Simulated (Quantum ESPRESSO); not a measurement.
# TiAs (P4/mmm) in Quantum ESPRESSO: reference runs

Aim: a first look at TiAs with PBE, on the cell as given and on a disturbed one.

All numbers are computed with Quantum ESPRESSO 7.5; they aren't measurements. Logs are shortened: lines on timing, memory, paths and dates and some standing lists are left out, and cuts for length are marked.

## 1. The crystal as given

Symmetry: P4/mmm, No. 123, tetragonal system. Conventional cell: a = 3.586 Å, b = 3.586 Å, c = 2.809 Å, α = 90.00°, β = 90.00°, γ = 90.00°. Around Ti (site symmetry 4/mmm) lie 4 As at 2.54 Å and 2 Ti at 2.81 Å. Around As (site symmetry 4/mmm) lie 4 Ti at 2.54 Å and 2 As at 2.81 Å.

The cell was built by a generator and needn't be a form met in nature.

## 2. Single point, PBE

File pw.in:

```
&CONTROL
  calculation = 'scf'
  prefix = 'pwscf'
  outdir = './tmp'
  pseudo_dir = './pseudo'
  tprnfor = .true.
  tstress = .true.
  disk_io = 'nowf'
/
&SYSTEM
  ibrav = 0
  nat = 2
  ntyp = 2
  ecutwfc = 55
  ecutrho = 440
  nbnd = 15
  occupations = 'smearing'
  smearing = 'fd'
  degauss = 0.00367493
/
&ELECTRONS
  conv_thr = 4d-10
  electron_maxstep = 120
  mixing_beta = 0.5
/
ATOMIC_SPECIES
Ti    47.8670 ti_pbe_v1.4.uspp.F.UPF
As    74.9216 As.pbe-n-rrkjus_psl.0.2.UPF
CELL_PARAMETERS angstrom
   3.5863300000    0.0000000000    0.0000000000
   0.0000000000    3.5863300000    0.0000000000
   0.0000000000    0.0000000000    2.8093200000
ATOMIC_POSITIONS crystal
Ti     0.0000000000    0.0000000000    0.0000000000
As     0.5000000000    0.5000000000    0.0000000000
K_POINTS automatic
8 8 9 0 0 0
```

Potentials or basis: SSSP 1.3 efficiency PBE.

On the command line:

```sh
$ OMP_NUM_THREADS=1 pw.x -in pw.in > pw.out
```

pw.out:

```text
This program is part of the open-source Quantum ESPRESSO suite
     for quantum simulation of materials; please cite
         "P. Giannozzi et al., J. Phys.:Condens. Matter 21 395502 (2009);
         "P. Giannozzi et al., J. Phys.:Condens. Matter 29 465901 (2017);
         "P. Giannozzi et al., J. Chem. Phys. 152 154105 (2020);
     in publications or presentations arising from this work. More details at

     Message from routine setup:
     using ibrav=0 with symmetry is DISCOURAGED, use correct ibrav instead

     G-vector sticks info
     --------------------
     sticks:   dense  smooth     PW     G-vecs:    dense   smooth      PW
     Sum        1605     793    241                38063    13417    2301

     Using Slab Decomposition

     bravais-lattice index     =            0
     lattice parameter (alat)  =       6.7772  a.u.
     unit-cell volume          =     243.8363 (a.u.)^3
     number of atoms/cell      =            2
     number of atomic types    =            2
     number of electrons       =        17.00
     number of Kohn-Sham states=           15
     kinetic-energy cutoff     =      55.0000  Ry
     charge density cutoff     =     440.0000  Ry
     scf convergence threshold =      4.0E-10
     mixing beta               =       0.5000
     number of iterations used =            8  plain     mixing
     Exchange-correlation= PBE
                           (   1   4   3   4   0   0   0)

     celldm(1)=   6.777181  celldm(2)=   0.000000  celldm(3)=   0.000000
     celldm(4)=   0.000000  celldm(5)=   0.000000  celldm(6)=   0.000000

     crystal axes: (cart. coord. in units of alat)
               a(1) = (   1.000000   0.000000   0.000000 )
               a(2) = (   0.000000   1.000000   0.000000 )
               a(3) = (   0.000000   0.000000   0.783341 )

     reciprocal axes: (cart. coord. in units 2 pi/alat)
               b(1) = (  1.000000  0.000000  0.000000 )
               b(2) = (  0.000000  1.000000  0.000000 )
               b(3) = (  0.000000  0.000000  1.276583 )

     PseudoPot. # 1 for Ti read from file:
     ti_pbe_v1.4.uspp.F.UPF
     Pseudo is Ultrasoft + core correction, Zval = 12.0
     Generated by new atomic code, or converted to UPF format
     Using radial grid of  851 points,  6 beta functions with:
                l(1) =   0
                l(2) =   0
                l(3) =   1
                l(4) =   1
                l(5) =   2
                l(6) =   2
     Q(r) pseudized with  6 coefficients,  rinner =    1.000   1.000   1.000
                                                       1.000   1.000

     PseudoPot. # 2 for As read from file:
     As.pbe-n-rrkjus_psl.0.2.UPF
     Pseudo is Ultrasoft + core correction, Zval =  5.0
     Generated using "atomic" code by A. Dal Corso  v.5.0.99 svn rev. 10869
     Using radial grid of 1209 points,  4 beta functions with:
                l(1) =   0
                l(2) =   0
                l(3) =   1
                l(4) =   1
     Q(r) pseudized with 0 coefficients

     atomic species   valence    mass     pseudopotential
     Ti               12.00    47.86700     Ti( 1.00)
     As                5.00    74.92160     As( 1.00)

     16 Sym. Ops., with inversion, found

   Cartesian axes

     site n.     atom                  positions (alat units)
         1        Ti     tau(   1) = (   0.0000000   0.0000000   0.0000000  )
         2        As     tau(   2) = (   0.5000000   0.5000000   0.0000000  )

     number of k points=    75  Fermi-Dirac smearing, width (Ry)=  0.0037
                       cart. coord. in units 2pi/alat
        k(    1) = (   0.0000000   0.0000000   0.0000000), wk =   0.0034722
        k(    2) = (   0.0000000   0.0000000   0.1418425), wk =   0.0069444
        k(    3) = (   0.0000000   0.0000000   0.2836851), wk =   0.0069444
        k(    4) = (   0.0000000   0.0000000   0.4255276), wk =   0.0069444
        k(    5) = (   0.0000000   0.0000000   0.5673702), wk =   0.0069444
        k(    6) = (   0.0000000   0.1250000   0.0000000), wk =   0.0138889
[... 67 lines left out ...]
        k(   74) = (  -0.5000000  -0.5000000   0.4255276), wk =   0.0069444
        k(   75) = (  -0.5000000  -0.5000000   0.5673702), wk =   0.0069444

     Dense  grid:    38063 G-vectors     FFT dimensions: (  45,  45,  36)

     Smooth grid:    13417 G-vectors     FFT dimensions: (  32,  32,  25)

     Check: negative core charge=   -0.000001

     Initial potential from superposition of free atoms

     starting charge      15.9997, renormalised to      17.0000

     negative rho (up, down):  1.104E-03 0.000E+00
     Starting wfcs are   14 randomized atomic wfcs +    1 random wfcs

     Self-consistent Calculation

     iteration #  1     ecut=    55.00 Ry     beta= 0.50
     Davidson diagonalization with overlap
     ethr =  1.00E-02,  avg # of iterations =  4.5

     negative rho (up, down):  1.155E-03 0.000E+00

     total energy              =    -137.39676604 Ry
     estimated scf accuracy    <       0.24570362 Ry

     iteration #  2     ecut=    55.00 Ry     beta= 0.50
     Davidson diagonalization with overlap
     ethr =  1.45E-03,  avg # of iterations =  2.5

     negative rho (up, down):  6.680E-04 0.000E+00

     total energy              =    -137.41155898 Ry
     estimated scf accuracy    <       0.37107225 Ry

     iteration #  3     ecut=    55.00 Ry     beta= 0.50
     Davidson diagonalization with overlap
     ethr =  1.45E-03,  avg # of iterations =  1.4

     negative rho (up, down):  6.103E-04 0.000E+00

     total energy              =    -137.48063423 Ry
     estimated scf accuracy    <       0.01464352 Ry

     iteration #  4     ecut=    55.00 Ry     beta= 0.50
     Davidson diagonalization with overlap
     ethr =  8.61E-05,  avg # of iterations =  2.5

     negative rho (up, down):  5.678E-04 0.000E+00

     total energy              =    -137.48287860 Ry
     estimated scf accuracy    <       0.00029716 Ry

     iteration #  5     ecut=    55.00 Ry     beta= 0.50
     Davidson diagonalization with overlap
     ethr =  1.75E-06,  avg # of iterations =  4.1

     negative rho (up, down):  5.617E-04 0.000E+00

     total energy              =    -137.48291042 Ry
     estimated scf accuracy    <       0.00002240 Ry

     iteration #  6     ecut=    55.00 Ry     beta= 0.50
     Davidson diagonalization with overlap
     ethr =  1.32E-07,  avg # of iterations =  1.7

     negative rho (up, down):  5.608E-04 0.000E+00

     total energy              =    -137.48291331 Ry
     estimated scf accuracy    <       0.00000066 Ry

     iteration #  7     ecut=    55.00 Ry     beta= 0.50
     Davidson diagonalization with overlap
     ethr =  3.85E-09,  avg # of iterations =  2.1

     negative rho (up, down):  5.608E-04 0.000E+00

     total energy              =    -137.48291344 Ry
     estimated scf accuracy    <       0.00000001 Ry

     iteration #  8     ecut=    55.00 Ry     beta= 0.50
     Davidson diagonalization with overlap
     ethr =  6.08E-11,  avg # of iterations =  2.5

     negative rho (up, down):  5.609E-04 0.000E+00

     total energy              =    -137.48291345 Ry
     estimated scf accuracy    <          1.4E-09 Ry

     iteration #  9     ecut=    55.00 Ry     beta= 0.50
     Davidson diagonalization with overlap
     ethr =  8.50E-12,  avg # of iterations =  2.0

     negative rho (up, down):  5.609E-04 0.000E+00

     End of self-consistent calculation

          k = 0.0000 0.0000 0.0000 (  1653 PWs)   bands (ev):

   -45.8311 -22.1710 -22.1710 -21.7332  -2.0273   9.5745   9.7048   9.9556
     9.9556  11.5639  13.4394  13.4394  14.7200  15.5515  19.9476

          k = 0.0000 0.0000 0.1418 (  1661 PWs)   bands (ev):

   -45.8242 -22.1650 -22.1650 -21.7905  -1.8200   9.6862   9.8263  10.0874
    10.0874  11.6093  13.2330  13.2330  13.9685  14.9889  19.9779

          k = 0.0000 0.0000 0.2837 (  1665 PWs)   bands (ev):

   -45.8066 -22.1496 -22.1496 -21.9336  -1.2196   9.2618   9.9873  10.4411
    10.4411  11.7266  12.7680  12.7680  12.7878  15.2959  20.0726

          k = 0.0000 0.0000 0.4255 (  1676 PWs)   bands (ev):

   -45.7864 -22.1321 -22.1321 -22.0935  -0.3180   7.3269  10.3681  10.8657
    10.8657  11.8644  12.3493  12.3493  13.5407  15.8955  20.2439

          k = 0.0000 0.0000 0.5674 (  1668 PWs)   bands (ev):

   -45.7732 -22.1962 -22.1207 -22.1207   0.5547   5.7323  10.6448  11.1076
    11.1076  11.9571  12.1964  12.1964  14.3896  16.8246  21.1908

          k = 0.0000 0.1250 0.0000 (  1662 PWs)   bands (ev):

   -45.8306 -22.1806 -22.1696 -21.7328  -1.8896   8.2882   9.3680   9.7465
    10.6596  12.3935  13.2526  13.4481  15.5647  15.8465  19.8238

          k = 0.0000 0.1250 0.1418 (  1657 PWs)   bands (ev):

   -45.8237 -22.1744 -22.1636 -21.7900  -1.6832   8.4564   9.4940   9.8772
    10.7335  12.3627  12.8786  13.3262  14.3849  15.8336  19.8819

          k = 0.0000 0.1250 0.2837 (  1674 PWs)   bands (ev):

   -45.8061 -22.1587 -22.1483 -21.9329  -1.0846   8.9032   9.3316   9.8390
    10.9638  12.1314  12.2650  13.1691  13.2280  16.2097  19.9938

          k = 0.0000 0.1250 0.4255 (  1678 PWs)   bands (ev):

   -45.7859 -22.1408 -22.1308 -22.0926  -0.1828   7.3680   9.5301  10.3022
    11.2959  11.6872  12.0554  13.3712  13.5719  16.5645  19.9422

          k = 0.0000 0.1250 0.5674 (  1681 PWs)   bands (ev):

   -45.7728 -22.1953 -22.1291 -22.1194   0.6956   5.7690  10.0781  10.7321
    11.2117  11.2765  11.9989  13.5545  14.6983  16.4466  19.9823

          k = 0.0000 0.2500 0.0000 (  1674 PWs)   bands (ev):

   -45.8294 -22.2035 -22.1663 -21.7317  -1.5188   6.6359   8.6041   9.8778
    11.3722  12.9117  13.4694  13.8728  16.4810  16.5441  20.1324

          k = 0.0000 0.2500 0.1418 (  1675 PWs)   bands (ev):

   -45.8225 -22.1970 -22.1603 -21.7887  -1.3149   6.8282   8.7283  10.0367
    11.4417  12.3530  13.0277  14.1646  15.0379  16.8703  20.1442

          k = 0.0000 0.2500 0.2837 (  1672 PWs)   bands (ev):

   -45.8049 -22.1805 -22.1451 -21.9313  -0.7212   7.3574   9.0668   9.5124
    11.5039  11.8181  12.3492  13.6064  14.5320  17.4096  19.6917

          k = 0.0000 0.2500 0.4255 (  1675 PWs)   bands (ev):

   -45.7848 -22.1616 -22.1277 -22.0905   0.1808   7.4425   8.1658   9.5104
    11.6989  11.7337  12.0255  13.4690  14.9053  17.2345  19.1326
[... 233 lines left out ...]
   -45.8251 -22.2159 -22.2147 -21.7283  -0.7508   6.2271   6.7689  10.0123
    12.9275  13.0033  13.1612  13.2176  14.6827  16.8105  22.1472

          k = 0.3750 0.3750 0.1418 (  1689 PWs)   bands (ev):

   -45.8182 -22.2092 -22.2081 -21.7848  -0.5533   6.4040   6.9257  10.3495
    12.4193  12.7533  13.0896  13.2361  14.6087  15.6529  22.1281

          k = 0.3750 0.3750 0.2837 (  1692 PWs)   bands (ev):

   -45.8007 -22.1924 -22.1914 -21.9261   0.0206   6.8956   7.3835  10.7103
    11.3959  12.0656  12.6355  13.1403  13.8844  15.5737  20.7795

          k = 0.3750 0.3750 0.4255 (  1681 PWs)   bands (ev):

   -45.7807 -22.1732 -22.1723 -22.0840   0.8856   7.5213   8.1013   8.6967
    11.1217  11.5696  12.6904  13.2313  13.9338  15.8210  19.3138

          k = 0.3750 0.3750 0.5674 (  1689 PWs)   bands (ev):

   -45.7676 -22.1856 -22.1606 -22.1598   1.7219   6.8519   8.4564   8.9903
    10.1152  10.7975  13.2951  13.5995  14.4592  15.4251  18.8148

          k = 0.3750-0.5000 0.0000 (  1696 PWs)   bands (ev):

   -45.8246 -22.2242 -22.2134 -21.7279  -0.6916   6.2389   6.7746   9.9799
    12.8946  13.0174  13.1670  13.5634  13.7995  16.7417  22.1518

          k = 0.3750-0.5000 0.1418 (  1696 PWs)   bands (ev):

   -45.8177 -22.2175 -22.2068 -21.7843  -0.4948   6.4137   6.9266  10.3382
    12.6242  12.7659  12.9389  13.3489  14.0131  15.4345  22.2582

          k = 0.3750-0.5000 0.2837 (  1682 PWs)   bands (ev):

   -45.8002 -22.2004 -22.1901 -21.9255   0.0763   6.9159   7.3608  11.1194
    11.3140  12.0022  12.3756  13.0128  14.3697  14.5155  20.7553

          k = 0.3750-0.5000 0.4255 (  1678 PWs)   bands (ev):

   -45.7802 -22.1809 -22.1711 -22.0833   0.9329   7.6834   7.9045   9.0411
    10.9655  11.3388  12.7170  13.1256  14.4450  14.7965  19.3095

          k = 0.3750-0.5000 0.5674 (  1686 PWs)   bands (ev):

   -45.7671 -22.1847 -22.1682 -22.1586   1.7511   7.0961   8.5735   9.0473
     9.9863  10.3847  13.1362  13.7810  14.4806  15.2219  18.8712

          k =-0.5000-0.5000 0.0000 (  1688 PWs)   bands (ev):

   -45.8240 -22.2222 -22.2222 -21.7275  -0.6632   6.6004   6.6004   9.8902
    12.9106  13.1138  13.1138  13.2544  13.4191  16.6154  23.6299

          k =-0.5000-0.5000 0.1418 (  1688 PWs)   bands (ev):

   -45.8172 -22.2155 -22.2155 -21.7839  -0.4667   6.7583   6.7583  10.2773
    12.8254  12.8254  12.9366  13.1611  13.3428  15.2660  22.6216

          k =-0.5000-0.5000 0.2837 (  1700 PWs)   bands (ev):

   -45.7997 -22.1986 -22.1986 -21.9249   0.1020   7.2208   7.2208  11.3528
    11.4558  12.0730  12.0730  13.0033  13.6124  14.2616  21.0381

          k =-0.5000-0.5000 0.4255 (  1688 PWs)   bands (ev):

   -45.7797 -22.1792 -22.1792 -22.0825   0.9492   7.9523   7.9523   9.1126
    11.0706  11.0706  12.6995  13.0805  14.1702  14.2318  19.5946

          k =-0.5000-0.5000 0.5674 (  1692 PWs)   bands (ev):

   -45.7666 -22.1839 -22.1666 -22.1666   1.7463   7.4871   8.8820   8.8820
     9.9919   9.9919  13.1316  13.3458  14.1871  15.5974  18.7839

     the Fermi energy is    11.3297 ev

!    total energy              =    -137.48291345 Ry
     estimated scf accuracy    <          9.2E-11 Ry
     smearing contrib. (-TS)   =      -0.00143976 Ry
     internal energy E=F+TS    =    -137.48147369 Ry

     The total energy is F=E-TS. E is the sum of the following terms:
     one-electron contribution =     -52.03553794 Ry
     hartree contribution      =      32.15446330 Ry
     xc contribution           =     -27.37968099 Ry
     ewald contribution        =     -90.22071806 Ry

     convergence has been achieved in   9 iterations

     negative rho (up, down):  5.609E-04 0.000E+00

     Forces acting on atoms (cartesian axes, Ry/au):

     atom    1 type  1   force =     0.00000000    0.00000000    0.00000000
     atom    2 type  2   force =     0.00000000    0.00000000    0.00000000

     Total force =     0.000000     Total SCF correction =     0.000000

     Computing stress (Cartesian axis) and pressure

     negative rho (up, down):  5.609E-04 0.000E+00
          total   stress  (Ry/bohr**3)                   (kbar)     P=       51.11
   0.00029836   0.00000000   0.00000000           43.89        0.00        0.00
   0.00000000   0.00029836   0.00000000            0.00       43.89        0.00
   0.00000000   0.00000000   0.00044551            0.00        0.00       65.54

=------------------------------------------------------------------------------=
   JOB DONE.
=------------------------------------------------------------------------------=
```

Wall time 18 s (1 thread of Arm Neoverse V2, shared host); peak memory 0.2 GiB.

What came out:

```yaml
Free_energy: -1870.5503 eV
Pressure: 5.1 GPa
Band_gap_on_the_k_mesh: none (metal or under the smearing width)
```

Stress tensor (GPa, compression positive):
```
4.39 0.00 0.00
0.00 4.39 0.00
0.00 0.00 6.55
```

Levels at points of the mesh, in eV from the Fermi level:
| k point | band 6 | band 7 | band 8 | band 9 | band 10 | band 11 |
| --- | --- | --- | --- | --- | --- | --- |
| (0.00, 0.00, 0.00) | -1.76 | -1.62 | -1.37 | -1.37 | 0.23 | 2.11 |
| (0.00, -0.50, 0.00) | -6.51 | -3.40 | -1.28 | 1.23 | 1.35 | 2.17 |
| (-0.50, -0.50, 0.00) | -4.73 | -4.73 | -1.44 | 1.58 | 1.78 | 1.78 |

## 3. Single point, PBE (atoms moved at random, drawn with an rms of 0.05 Å)

Changes to pw.in since step 2:

```diff
@@ -33,4 +33,4 @@
 ATOMIC_POSITIONS crystal
-Ti     0.0000000000    0.0000000000    0.0000000000
-As     0.5000000000    0.5000000000    0.0000000000
+Ti     0.0067870000    0.0031140000    0.0018670000
+As     0.4875100000    0.5019720000    0.0084550000
 K_POINTS automatic
```

Potentials or basis: SSSP 1.3 efficiency PBE.

On the command line:

```sh
$ OMP_NUM_THREADS=1 pw.x -in pw.in > pw.out
```

pw.out:

```text
This program is part of the open-source Quantum ESPRESSO suite
     for quantum simulation of materials; please cite
[... 6 lines left out ...]
     --------------------
     sticks:   dense  smooth     PW     G-vecs:    dense   smooth      PW
     Sum        1605     793    241                38063    13417    2301

     Using Slab Decomposition

     bravais-lattice index     =            0
     lattice parameter (alat)  =       6.7772  a.u.
     unit-cell volume          =     243.8363 (a.u.)^3
     number of atoms/cell      =            2
     number of atomic types    =            2
     number of electrons       =        17.00
     number of Kohn-Sham states=           15
     kinetic-energy cutoff     =      55.0000  Ry
     charge density cutoff     =     440.0000  Ry
     scf convergence threshold =      4.0E-10
     mixing beta               =       0.5000
     number of iterations used =            8  plain     mixing
     Exchange-correlation= PBE
[... 75 lines left out ...]
     negative rho (up, down):  1.328E-03 0.000E+00
[... 67 lines left out ...]
     iteration #  9     ecut=    55.00 Ry     beta= 0.50
     Davidson diagonalization with overlap
     ethr =  1.68E-11,  avg # of iterations =  1.9

     negative rho (up, down):  6.872E-04 0.000E+00

     End of self-consistent calculation

     Number of k-points >= 100: set verbosity='high' to print the bands.

     the Fermi energy is    11.3287 ev

!    total energy              =    -137.48118926 Ry
     estimated scf accuracy    <          8.4E-11 Ry
     smearing contrib. (-TS)   =      -0.00145135 Ry
     internal energy E=F+TS    =    -137.47973792 Ry

     The total energy is F=E-TS. E is the sum of the following terms:
     one-electron contribution =     -52.09087536 Ry
     hartree contribution      =      32.18445067 Ry
     xc contribution           =     -27.38238453 Ry
     ewald contribution        =     -90.19092869 Ry

     convergence has been achieved in   9 iterations

     negative rho (up, down):  6.872E-04 0.000E+00

     Forces acting on atoms (cartesian axes, Ry/au):

     atom    1 type  1   force =    -0.02661962   -0.00160618   -0.00125907
     atom    2 type  2   force =     0.02661962    0.00160618    0.00125907

     Total force =     0.037756     Total SCF correction =     0.000001

     Computing stress (Cartesian axis) and pressure

     negative rho (up, down):  6.872E-04 0.000E+00
          total   stress  (Ry/bohr**3)                   (kbar)     P=       54.48
   0.00031918   0.00000419   0.00000658           46.95        0.62        0.97
   0.00000419   0.00034612   0.00000040            0.62       50.92        0.06
   0.00000658   0.00000040   0.00044585            0.97        0.06       65.59

=------------------------------------------------------------------------------=
   JOB DONE.
=------------------------------------------------------------------------------=
```

It took 57 s on 1 thread of Arm Neoverse V2, shared host; peak memory 0.28 GiB.

Results:

| Quantity | Value |
| --- | --- |
| Free energy | -1870.5269 eV |
| Pressure | 5.4 GPa |
| Largest force | 0.686 eV/Å |
| Band gap on the k mesh | none (metal or under the smearing width) |

Forces in eV/Å, atoms in the order of the input:
```
Ti  -0.684 -0.041 -0.032
As   0.684  0.041  0.032
```
